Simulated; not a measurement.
# What a trial cell of B2P5 relaxes into

The calculation used DFT PBE, scalar-relativistic, plane waves, PAW. Cutoff 420 eV, Gaussian smearing, Γ-centred meshes. Cell and atoms relax first on a coarse mesh, the cell is then made exact in the group found at 0.06 to 0.08 Å, and last on a converged mesh; the steps can't lower the symmetry of their start. No spin polarisation.

The guess for B2P5 was proposed by analogy with related compounds (P-42m, No. 111). Its size is a guess.

Space group P-42m (No. 111). a = 4.790 Å, b = 4.790 Å, c = 4.790 Å, α = 90.00°, β = 90.00°, γ = 90.00°
```json
{"atom": "B", "site": "2f", "symmetry": "222.", "x": "0.5000", "y": "0.0000", "z": "0.5000"}
{"atom": "P", "site": "1a", "symmetry": "-42m", "x": "0.0000", "y": "0.0000", "z": "0.0000"}
{"atom": "P", "site": "4n", "symmetry": "..m", "x": "0.7500", "y": "0.2500", "z": "0.7500"}
```

The zero of energy is the elements' standard structures at the same level; no fitted shifts are applied. The references include black phosphorus.

Problem. Describe the relaxed structure.

Solution. The symmetry stays P-42m (No. 111). The volume per atom shrinks by 9.0 %, from 15.7 to 14.3 Å³. The shortest distance goes from 2.07 Å (B–P and P–P) to 1.98 Å (B–P). Conventional cell: a = 4.553 Å, c = 4.823 Å. Around B lie 4 P at 1.98 Å; P on a site of symmetry -42m has 4 P at 2.24 Å; P on a site of symmetry m has 2 B at 1.98 Å and 1 P at 2.24 Å.

```cif
data_structure
_symmetry_space_group_name_H-M 'P-42m'
_symmetry_Int_Tables_number 111
_cell_length_a 4.5526
_cell_length_b 4.5526
_cell_length_c 4.8232
_cell_angle_alpha 90.000
_cell_angle_beta 90.000
_cell_angle_gamma 90.000
_cell_volume 99.97
loop_
_atom_site_label
_atom_site_type_symbol
_atom_site_symmetry_multiplicity
_atom_site_Wyckoff_symbol
_atom_site_fract_x
_atom_site_fract_y
_atom_site_fract_z
_atom_site_occupancy
B1 B 2 f 0.50000 0.00000 0.50000 1
P1 P 1 a 0.00000 0.00000 0.00000 1
P2 P 4 n 0.71451 0.28549 0.73443 1
```

Problem. How does it come out in energy, and is it a metal?

Solution. The formation energy is +0.04 eV/atom and the gap on the 8×8×6 mesh of the 7-atom cell is 0 eV (a metal).

The separate elements lie lower, so it is unstable against them.

The last run used Gaussian smearing of 0.10 eV. For metals, differences of a few meV/atom aren't resolved. An odd number of electrons in the primitive cell allows no gap without spin; a larger cell or a magnetic state could open one. The cell is a metal run without spin; a magnetic state may lie lower. The reference form of P is held partly by dispersion forces, which this level lacks. A structure relaxed within its symmetry needn't be a true minimum. Another cell of the same search, in Pm, lies 138 meV/atom lower, so this cell isn't the stable form at this level.

Run times: 3 of the runs behind this (PBE cell relaxation; inputs of 7 to 14 atoms) took 24 s to 4.1 min of wall time each, on 1 to 4 threads of Arm Neoverse V2. Launch command of the longest: `dft run input.yaml --threads 4 --pin off --max-ram 10240MiB --backend cpu --events-out ev --progress --plain --runs-dir out`. The hosts were shared, and the program was a development build.
